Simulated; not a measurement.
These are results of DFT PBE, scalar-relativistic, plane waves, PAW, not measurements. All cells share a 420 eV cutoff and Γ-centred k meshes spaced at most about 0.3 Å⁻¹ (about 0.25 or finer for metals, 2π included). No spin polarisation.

These are static total energies at zero pressure.

Question: Order these relaxed structures of TaSi₅ by energy, lowest first, with the energy over the lowest of them.
A.

```cif
data_structure
_symmetry_space_group_name_H-M 'Cm'
_symmetry_Int_Tables_number 8
_cell_length_a 4.8019
_cell_length_b 7.7673
_cell_length_c 4.8980
_cell_angle_alpha 90.000
_cell_angle_beta 97.094
_cell_angle_gamma 90.000
_cell_volume 181.29
loop_
_atom_site_label
_atom_site_type_symbol
_atom_site_symmetry_multiplicity
_atom_site_Wyckoff_symbol
_atom_site_fract_x
_atom_site_fract_y
_atom_site_fract_z
_atom_site_occupancy
Ta1 Ta 2 a 0.90710 0.00000 0.04349 1
Si1 Si 4 b 0.53412 0.80706 0.73064 1
Si2 Si 4 b 0.46401 0.83214 0.22194 1
Si3 Si 2 a 0.11094 0.00000 0.55972 1
```

B.

```cif
data_structure
_symmetry_space_group_name_H-M 'P6/mmm'
_symmetry_Int_Tables_number 191
_cell_length_a 4.8382
_cell_length_b 4.8382
_cell_length_c 4.4552
_cell_angle_alpha 90.000
_cell_angle_beta 90.000
_cell_angle_gamma 120.000
_cell_volume 90.31
loop_
_atom_site_label
_atom_site_type_symbol
_atom_site_symmetry_multiplicity
_atom_site_Wyckoff_symbol
_atom_site_fract_x
_atom_site_fract_y
_atom_site_fract_z
_atom_site_occupancy
Ta1 Ta 1 a 0.00000 0.00000 0.00000 1
Si1 Si 3 g 0.00000 0.50000 0.50000 1
Si2 Si 2 c 0.33333 0.66667 0.00000 1
```

Answer: A (0 meV/atom), B (433 meV/atom). Forms: A Cm; B CaCu5 type, P6/mmm. Counting Si atoms around Ta (those within 1.25 times the shortest such distance or 1.15 times the sum of covalent radii, 1.27 where that leaves under three; a plus sign parts nearer from farther groups): A has Ta 12; B has Ta 6+12. A holds Si–Si bonds in all directions (shortest 2.48 Å); B holds Si–Si nets (shortest 2.42 Å). Origin: A, invented, then shaken at random and relaxed again; B, invented. Even the lowest of the cells shown lies +0.10 eV/atom against the elements.

Spin–orbit coupling, which can matter for Ta, is left out. Cells relaxed within their symmetry can be saddle points. Some structure types and database cells were kept out of the candidates from the start, so a known form may be missing.
